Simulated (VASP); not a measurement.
Sb2Ru:

```xyz
6
Lattice="5.8326 0.0000 0.0000 0.0000 6.5859 0.0000 0.0000 0.0000 3.1711" Properties=species:S:1:pos:R:3 pbc="T T T"
Ru    0.0000    0.0000    0.0000
Ru    2.9163    3.2929    1.5856
Sb    1.0283    2.3867    0.0000
Sb    4.8043    4.1992    0.0000
Sb    3.9446    0.9062    1.5856
Sb    1.8880    5.6797    1.5856
```

The cell was built by a generator and needn't be a form met in nature.

Base run:

| Property | Result |
| --- | --- |
| Program | VASP 6.6.1 |
| Functional | PBE |
| Potentials or basis | VASP PAW PBE potentials, release 64 (Ru_pv, Sb) |
| Cutoff | 520 eV |
| k mesh | 3 × 3 × 6 |
| Occupations | fermi-dirac, width 0.1 eV |
| Spin | no spin polarisation |

Its results: band gap on the k mesh 0.25 eV, indirect (least direct gap 0.72 eV); pressure 10.4 GPa; largest force 0.819 eV/Å.

The run is repeated on the same cell with these changes: hubbard terms from none to Ru d U = 4.0 eV. What comes out?

Band gap on the k mesh 0.54 eV, indirect (least direct gap 0.86 eV); pressure 9.7 GPa; largest force 0.766 eV/Å.

The U term pushes filled and empty states of the shell apart.

Caveats: spin-orbit coupling is left out, which moves the levels of the heavy elements; an odd mesh through Γ misses points on the zone boundary, where band edges often lie; the U is typed as a test and isn't derived for this compound (some runs).

Wall times with 6 atoms in the input: PBE+U single point, 40 s; PBE single point, 48 s. They ran on one MPI rank of Intel Xeon Platinum 8488C (Sapphire Rapids). Launch command: `mpirun -np 1 vasp_std > vasp.out`. Each time covers all that its run computed. The hosts were shared, so the times are rough.
